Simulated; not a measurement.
# Te2Mo monolayer (1T) under biaxial strain in the plane of the sheet

Aim: how do the optical modes of Te2Mo monolayer (1T) shift and split under this strain?

Method: DFT PBEsol, scalar-relativistic, plane waves, PAW; PAW set soft_1.

## (1) Set-up

The cell holds 3 atoms: 1 Mo and 2 Te. Cell: a = 3.530 Å, b = 3.530 Å, c = 30.424 Å, α = 90.0°, β = 90.0°, γ = 120.0°. Vacuum lies along c. The height across the vacuum is the one that the program set for its solve, not the one typed.

## (2) A rough relaxation first

A rough relaxation comes first, because large forces or stress need no tight tolerances yet. The program lengthens the typed cell of 20.0 Å along the normal to 30.4 Å, as its cut-off of the electrostatics needs, and moves no atom.

The input, input.yaml:

```yaml
crystal:
  lattice:
    - [3.53, 0.0, 0.0]
    - [-1.765, 3.05707, 0.0]
    - [0.0, 0.0, 20.0]
  atoms:
    - { symbol: Mo, position: [0.0, 0.0, 0.5] }
    - { symbol: Te, position: [0.333333, 0.666667, 0.5828] }
    - { symbol: Te, position: [0.666667, 0.333333, 0.4172] }
  periodic: [true, true, false]
kpoints:
  mp_grid: { grid: [6, 6, 1] }
hamiltonian:
  xc: pbesol
  pseudopotentials: { kind: paw, paw: { folder: soft_1 }, xc_functional: pbe }
scf:
  occupations: { method: gaussian, width: 0.1 }
output:
  forces: true
  stress: true
  eigenvalues: true
relax:
  adjacent_minimum: "off"
  f_tol: 0.05
  max_steps: 80
  cell: { stress_2d_tol: 0.02 }
```

Command:

```bash
> dft run input.yaml --threads 4 --pin off --max-ram 16384MiB --backend cpu --events-out ev --progress --plain --runs-dir out
```

Numbers of over 12 decimals in the logs are rounded to 6 here.

What it wrote:

```text
[...]
F+E_penalty+E_count = -18700.99701116 eV   max|allowed force component| = 3.859e-3 eV/Å   (the final SCF, on the basis selected at the relaxed cell)
  cell:  # Å, volume = 308.9168 Å³
    - [3.424107, 0, 0]
    - [-1.712053, 2.965363, 0]
    - [0, 0, 30.424]
  atoms:
    - { symbol: Mo, position: [0, 0, 0.328688] }
    - { symbol: Te, position: [0.333333, 0.666667, 0.390122] }
    - { symbol: Te, position: [0.666667, 0.333333, 0.267254] }
[key lines of the parts left out:]
SCF converged after 7 iterations
Free energy (F): -18700.997011 eV
Fermi energy:    -4.132382 eV
P = ½ c Tr σ = 0.0050 N/m
```

The job ended after 8.9 s (4 threads of Arm Neoverse V1, shared host; peak memory 0.68 GiB).

Step by step:

```
step  energy less that of the first step (eV)  largest force component (eV/Å)  volume (Å³)
   1                                   0.0000                          2.1425       328.32
   2                                  -0.3187                          0.4214       330.12
   3                                  -0.3957                          0.1767       312.07
   4                                  -0.3998                          0.0372       309.30
   5                                  -0.4000                          0.0041       308.92
  6*                                  -0.3990                          0.0039       308.92
```

Relaxation steps marked * repeat the geometry before them on a plane-wave basis chosen anew for their cell, so energy and pressure can jump there.

Forces are held to the 12 operations that the run works with; a distortion that breaks them can't arise in this run.

```
cell as run  before  after  change
      a (Å)   3.530  3.424  -3.0 %
      b (Å)   3.530  3.424  -3.0 %
```

The atoms that moved most (Å, along periodic axes as changes of fractional coordinates times the final cell, across vacuum about the mean position):

```
atom     dx     dy      dz  length
 Te3  0.000  0.000  -0.213   0.213
 Te2  0.000  0.000   0.213   0.213
```

The relaxed structure:

```
Mo Te
1.0
     3.42411    0.00000    0.00000
    -1.71205    2.96536    0.00000
     0.00000    0.00000   30.42400
Mo Te
1 2
Cartesian
  0.0000 0.0000 10.0000
  0.0000 1.9769 11.8691
  1.7121 0.9885 8.1309
```

This step gave:

| Property | Result |
| --- | --- |
| gap on the k-mesh | 0 eV |
| area per atom | 3.385 Å² |

The relaxation ends with a largest force component of 0.0039 eV/Å.

## (3) Relaxation

Harmonic phonons are second derivatives at a point where the forces vanish, and they are wanted at zero stress, so atoms and cell are relaxed first.

The input, input.yaml:

```yaml
crystal:
  lattice:
    - [3.4241066906, 0.0, 0.0]
    - [-1.7120533453, 2.9653633793, 0.0]
    - [0.0, 0.0, 30.424]
  atoms:
    - { symbol: Mo, position: [0.0, 0.0, 0.328687878] }
    - { symbol: Te, position: [0.3333333333, 0.6666666667, 0.3901220697] }
    - { symbol: Te, position: [0.6666666667, 0.3333333333, 0.2672536863] }
  periodic: [true, true, false]
kpoints:
  mp_grid: { grid: [15, 15, 1] }
hamiltonian:
  xc: pbesol
  pseudopotentials: { kind: paw, paw: { folder: soft_1 }, xc_functional: pbe }
scf:
  occupations: { method: gaussian, width: 0.1 }
output:
  forces: true
  stress: true
  eigenvalues: true
  write_density: true
  write_potential: true
  elf: true
  volumetric_format: npy
relax:
  adjacent_minimum: "off"
  f_tol: 0.005
  max_steps: 80
  cell: { stress_2d_tol: 0.02 }
```

What it wrote:

```text
[...]
Crystal: 3 atoms, lattice volume = 308.917 Å³
Basis set: ecut = 420 eV, 6017 PW (Γ), exchange–correlation on 48×48×432 points (8 copies of the dense FFT grid, shifted against one another)
Bands: 28, of which v1, the nominal top of the filled ones, is band 23 counted from 1 (22 counted from 0)
Symmetry: 12 space group operations
[...]
k-points: 27 of 225
[...]
SCF iter   1: F=—  HF=-18701.709635 eV  |F-HF|=—  |Δ(HF+E_count)|=         —  Δρ=2.37e-2  dr2=2.39e0  ethr=3.10e-3  ⟨swp⟩=17.0  Hψ=6077  notcnv=0
[...]
SCF iter  10: F=-18700.984098 eV  HF=-18700.984098 eV  |F-HF|=1.06e-9  |Δ(HF+E_count)|=   1.17e-9  Δρ=1.27e-7  dr2=3.29e-11  ethr=3.92e-12  ⟨swp⟩=10.0  Hψ=5802  notcnv=0
SCF 1 converged in 10 iterations: F = -18700.984098 eV  dr2 = 3.29e-11
[...]
relax step   1: F+E_penalty+E_count = -18700.98409794 eV  Δ(F+E_penalty+E_count) = +0.000e0 eV  max|allowed force component| = 2.038e-2 eV/Å  Δτ_max = 0.0000 Å  P = +0.109 N/m  Ω = 308.917 Å³  fix = [c, alpha, beta]  reactions: c +0.000 N/m  (10 SCF iters, dr2 threshold 1.00e-7 eV, accepted)
Crystal: 3 atoms, lattice volume = 310.116 Å³
Basis set: ecut = 420 eV, 6041 PW (Γ), exchange–correlation on 48×48×432 points (8 copies of the dense FFT grid, shifted against one another)
[...]
SCF iter   5: F=-18700.984014 eV  HF=-18700.984014 eV  |F-HF|=1.82e-8  |Δ(HF+E_count)|=   2.26e-7  Δρ=3.24e-6  dr2=1.94e-8  ethr=5.65e-11  ⟨swp⟩=19.4  Hψ=9045  notcnv=0
SCF 2 converged in 5 iterations: F = -18700.984014 eV  dr2 = 1.94e-8
relax step   2: F+E_penalty+E_count = -18700.98401404 eV  Δ(F+E_penalty+E_count) = +8.390e-5 eV  max|allowed force component| = 5.042e-2 eV/Å  Δτ_max = 0.0086 Å  P = +0.086 N/m  Ω = 310.116 Å³  energy of the carried Pulay correction = -6.277e-5 eV  fix = [c, alpha, beta]  (5 SCF iters, dr2 threshold 2.60e-8 eV, rejected (line search))
Crystal: 3 atoms, lattice volume = 309.578 Å³
[...]
SCF iter   8: F=-18700.984238 eV  HF=-18700.984238 eV  |F-HF|=7.28e-12  |Δ(HF+E_count)|=  5.64e-10  Δρ=1.18e-8  dr2=2.79e-13  ethr=1.00e-12  ⟨swp⟩=14.3  Hψ=5666  notcnv=0
SCF 3 converged in 8 iterations: F = -18700.984238 eV  dr2 = 2.79e-13
relax step   3: F+E_penalty+E_count = -18700.98423762 eV  Δ(F+E_penalty+E_count) = -1.397e-4 eV  max|allowed force component| = 1.862e-4 eV/Å  Δτ_max = 0.0033 Å  P = +0.050 N/m  Ω = 309.578 Å³  energy of the carried Pulay correction = -3.468e-5 eV  fix = [c, alpha, beta]  reactions: c +0.000 N/m  (8 SCF iters, accepted)
[...]
relax step   4: F+E_penalty+E_count = -18700.98423815 eV  Δ(F+E_penalty+E_count) = -5.325e-7 eV  max|allowed force component| = 1.058e-3 eV/Å  Δτ_max = 0.0008 Å  P = +0.006 N/m  Ω = 309.868 Å³  energy of the carried Pulay correction = -4.984e-5 eV  fix = [c, alpha, beta]  reactions: c +0.000 N/m  (5 SCF iters, dr2 threshold 3.37e-9 eV, accepted)
[...]
SCF iter   1: F=—  HF=-18700.984034 eV  |F-HF|=—  |Δ(HF+E_count)|=         —  Δρ=1.69e-5  dr2=2.36e-8  ethr=1.43e-7  ⟨swp⟩=6.9  Hψ=9163  notcnv=0
eigensolver tolerance schedule: the retry pair's looser diagonalisation over-reported the residual by 2791.42 of it (diagonalisation noise at 0.15 of the residual, at the tolerance the schedule requests for it); recorded, not acted on — ethr = c·dr2/N_el stays at c = 1.0e-1
[...]
SCF iter   2: F=—  HF=-18700.984287 eV  |F-HF|=—  |Δ(HF+E_count)|=   2.53e-4  Δρ=2.04e-6  dr2=2.75e-8  ethr=5.13e-11  ⟨swp⟩=5.6  Hψ=2579  notcnv=0
[...]
SCF iter   7: F=-18700.984287 eV  HF=-18700.984287 eV  |F-HF|=1.31e-9  |Δ(HF+E_count)|=   1.69e-9  Δρ=6.57e-9  dr2=7.60e-14  ethr=1.00e-12  ⟨swp⟩=16.7  Hψ=5674  notcnv=0
SCF 5 converged in 7 iterations: F = -18700.984287 eV  dr2 = 7.60e-14
relax step   5: F+E_penalty+E_count = -18700.98428718 eV  Δ(F+E_penalty+E_count) = -4.903e-5 eV  max|allowed force component| = 1.045e-3 eV/Å  Δτ_max = 0.0000 Å  P = +0.006 N/m  Ω = 309.868 Å³  fix = [c, alpha, beta]  reactions: c +0.000 N/m  stress off target by 5.66e-3 N/m on what of the cell is left free  SCF on the basis re-selected at this cell (its energy is not comparable with the rows above)  (7 SCF iters)
basis re-selected at this cell: Δ(F+E_penalty+E_count) = -4.903e-5 eV, ΔP = -0.000 N/m vs the last step (what re-selecting the basis moved, of the pressure what is left beyond the Pulay correction that the steps carried, after the strain that the cell walked since its last selection, with what the two solves' SCF thresholds leave and, on support functions, any second-order correction that the steps lacked; it is no m [...]
SCF converged after 7 iterations
Free energy (F): -18700.984287 eV
[...]
Internal energy: -18700.980896 eV  (E = F + TS)
E sigma→0 (E₀):  -18700.982592 eV
Entropy (-TS):   -0.003391 eV (-1.130 meV/atom)
Fermi energy:    -4.247197 eV
[...]
--- Forces (eV/Å), atoms counted from 1 ---
  atom   1  Mo     0.00000000    -0.00000000     0.00000000
  atom   2  Te     0.00000000     0.00000000     0.00104507
  atom   3  Te    -0.00000000    -0.00000000    -0.00104507
  max |Σ_I F_I| component: 7.89e-31 eV/Å
--- 2D stress c σ (N/m, compression-positive) ---
        0.005659      -0.000000      -0.000000
        0.000000       0.005659       0.000000
       -0.000000       0.000000       0.000000
  P = ½ c Tr σ = 0.0057 N/m
--- Band table (eV; the first three rows and the last of 27) ---
  k-point 0: bands = [... 19 lower, -6.6409, -5.7458, -4.9757, -4.9757, -2.5240, -2.5240, -0.6735, -0.4333, ... 1 higher]
  k-point 1: bands = [... 19 lower, -6.4994, -5.7446, -5.0905, -5.0584, -2.8515, -2.5107, -0.9077 (-0.9078°), -0.5770, ... 1 higher]
  k-point 2: bands = [... 19 lower, -6.4126, -5.8570, -5.3927, -5.2340, -3.4041, -2.5355, -1.7821, -0.7865, ... 1 higher]
  k-point 26: bands = [... 19 lower, -8.1547, -7.3842, -7.3842, -4.1298, -4.1298, -3.5063, -1.7154, -1.7154, ... 1 higher]
  ° read free of the cell's end (the report's vacuum.weakly_bound_levels)
--- Relaxed structure (4 steps of the walk, 3 accepted, 1 SCFs on fresh bases) ---
[...]
cell:  # Å, volume = 309.8682 Å³
    - [3.429375, 0.0, 0]
    - [-1.714688, 2.969926, 0]
    - [0, 0, 30.424]
  atoms:
    - { symbol: Mo, position: [0, 0, 0.328687878] }
    - { symbol: Te, position: [0.333333, 0.666667, 0.389988] }
    - { symbol: Te, position: [0.666667, 0.333333, 0.267388] }
```

It took 25 s on 4 threads; peak memory 0.79 GiB; 96 s of CPU time.

Step by step:

```
step  energy less that of the first step (eV)  largest force component (eV/Å)  volume (Å³)
   1                                   0.0000                          0.0204       308.92
   2                                   0.0001                          0.0504       310.12
   3                                  -0.0001                          0.0002       309.58
   4                                  -0.0001                          0.0011       309.87
  5*                                  -0.0002                          0.0010       309.87
```

Relaxation steps marked * repeat the geometry before them on a plane-wave basis chosen anew for their cell, so energy and pressure can jump there. Relaxation step 2 was tried and not accepted.

The run keeps the 12 symmetry operations that it works with, so distortions that break them were not tested.

```
cell as run  before  after  change
      a (Å)   3.424  3.429  +0.2 %
      b (Å)   3.424  3.429  +0.2 %
```

Final coordinates:

```
Mo Te
1.0
     3.42938    0.00000    0.00000
    -1.71469    2.96993    0.00000
     0.00000    0.00000   30.42400
Mo Te
1 2
Direct
  0.00000 0.00000 0.32869
  0.33333 0.66667 0.38999
  0.66667 0.33333 0.26739
```

Numbers from this step:

```yaml
area_per_atom: 3.395 Å²
```

ELF in the ac plane at fractional y = 0.000, with atoms of Mo within 0.2 Å of it. It is the smooth field of the valence electrons, not physical close to the nuclei.

Values, 24 rows by 14 columns, each cell a mean:
```
0.00 0.00 0.00 0.00 0.00 0.00 0.00 0.00 0.00 0.00 0.00 0.00 0.00 0.00
0.00 0.00 0.00 0.00 0.00 0.00 0.00 0.00 0.00 0.00 0.00 0.00 0.00 0.00
0.00 0.00 0.00 0.00 0.00 0.00 0.00 0.00 0.00 0.00 0.00 0.00 0.00 0.00
0.00 0.00 0.00 0.00 0.00 0.00 0.00 0.00 0.00 0.00 0.00 0.00 0.00 0.00
0.00 0.00 0.00 0.00 0.00 0.00 0.00 0.00 0.00 0.00 0.00 0.00 0.00 0.00
0.00 0.00 0.00 0.00 0.00 0.00 0.00 0.00 0.00 0.00 0.00 0.00 0.00 0.00
0.00 0.00 0.00 0.00 0.00 0.00 0.00 0.00 0.00 0.00 0.00 0.00 0.00 0.00
0.00 0.00 0.00 0.00 0.00 0.00 0.00 0.00 0.00 0.00 0.00 0.00 0.00 0.00
0.00 0.00 0.00 0.00 0.00 0.00 0.00 0.00 0.00 0.00 0.00 0.00 0.00 0.00
0.00 0.00 0.00 0.00 0.00 0.00 0.00 0.00 0.00 0.00 0.00 0.00 0.00 0.00
0.00 0.00 0.00 0.00 0.00 0.00 0.00 0.00 0.00 0.00 0.00 0.00 0.00 0.00
0.00 0.00 0.00 0.00 0.00 0.00 0.00 0.00 0.00 0.00 0.00 0.00 0.00 0.00
0.00 0.00 0.00 0.01 0.03 0.05 0.07 0.08 0.07 0.04 0.02 0.01 0.00 0.00
0.02 0.03 0.08 0.19 0.35 0.49 0.57 0.60 0.56 0.47 0.31 0.15 0.07 0.03
0.16 0.20 0.31 0.46 0.55 0.55 0.53 0.52 0.53 0.55 0.54 0.42 0.28 0.19
0.46 0.48 0.47 0.39 0.32 0.36 0.43 0.46 0.42 0.35 0.33 0.41 0.48 0.48
0.47 0.50 0.50 0.40 0.31 0.34 0.41 0.45 0.40 0.32 0.32 0.43 0.51 0.50
0.17 0.21 0.31 0.46 0.55 0.54 0.52 0.51 0.53 0.55 0.54 0.43 0.29 0.20
0.03 0.04 0.09 0.21 0.38 0.52 0.60 0.62 0.59 0.50 0.34 0.17 0.08 0.04
0.00 0.00 0.01 0.01 0.03 0.06 0.09 0.10 0.08 0.06 0.03 0.01 0.01 0.00
0.00 0.00 0.00 0.00 0.00 0.00 0.00 0.00 0.00 0.00 0.00 0.00 0.00 0.00
0.00 0.00 0.00 0.00 0.00 0.00 0.00 0.00 0.00 0.00 0.00 0.00 0.00 0.00
0.00 0.00 0.00 0.00 0.00 0.00 0.00 0.00 0.00 0.00 0.00 0.00 0.00 0.00
0.00 0.00 0.00 0.00 0.00 0.00 0.00 0.00 0.00 0.00 0.00 0.00 0.00 0.00
```
Columns run along a (3.4 Å), rows up along c (30.4 Å). Atoms in or near the plane, at fractional coordinates: Mo at (0.00, 0.33).

Electrostatic potential energy in the ac plane at fractional y = 0.000, with atoms of Mo within 0.2 Å of it. With pseudopotentials it is smooth inside the atoms' cores, unlike the true potential.

Ten even steps from '0' (-20 eV) to '9' (0 eV), each cell a mean:
```
99999999999999
99999999999999
99999999999999
99999999999999
99999999999999
99999999999999
99999999999999
99999999999999
99999999999999
99999999999999
99999999999999
99999999999999
99999999999999
99999888889999
88876421246788
00124677763110
00014677763100
88875421246788
99998888889999
99999999999999
99999999999999
99999999999999
99999999999999
99999999999999
```
Columns run along a (3.4 Å; values clipped at the 3rd and 97th percentile), rows up along c (30.4 Å). Atoms in or near the plane, at fractional coordinates: Mo at (0.00, 0.33).

Valence density in the ac plane at fractional y = 0.000, with atoms of Mo within 0.2 Å of it. It is the smooth field of the valence electrons, not physical close to the nuclei.

Ten steps, logarithmic in the rise over the least value, from '0' (0.0 e/Å³) to '9' (3.8 e/Å³), each cell a mean:
```
00000000000000
00000000000000
00000000000000
00000000000000
00000000000000
00000000000000
00000000000000
00000000000000
00000000000000
00000000000000
00000000000000
00000000000000
00000000000000
11112222222111
33344555554433
99865444445789
99875444445799
33344555554433
11112233322111
00000000000000
00000000000000
00000000000000
00000000000000
00000000000000
```
Columns run along a (3.4 Å), rows up along c (30.4 Å). Atoms in or near the plane, at fractional coordinates: Mo at (0.00, 0.33).

(Continued in part 2 of 3.)

[Logs are printed without paths, hosts, clocks, repeated set-up lines and the standing remarks that a program may print on its own settings, such as how far it seeks lower states.]

[Hosts, paths, dates, database ids (printed as entryN), source tags and the programs' standing remarks are cut or masked in the printed files.]
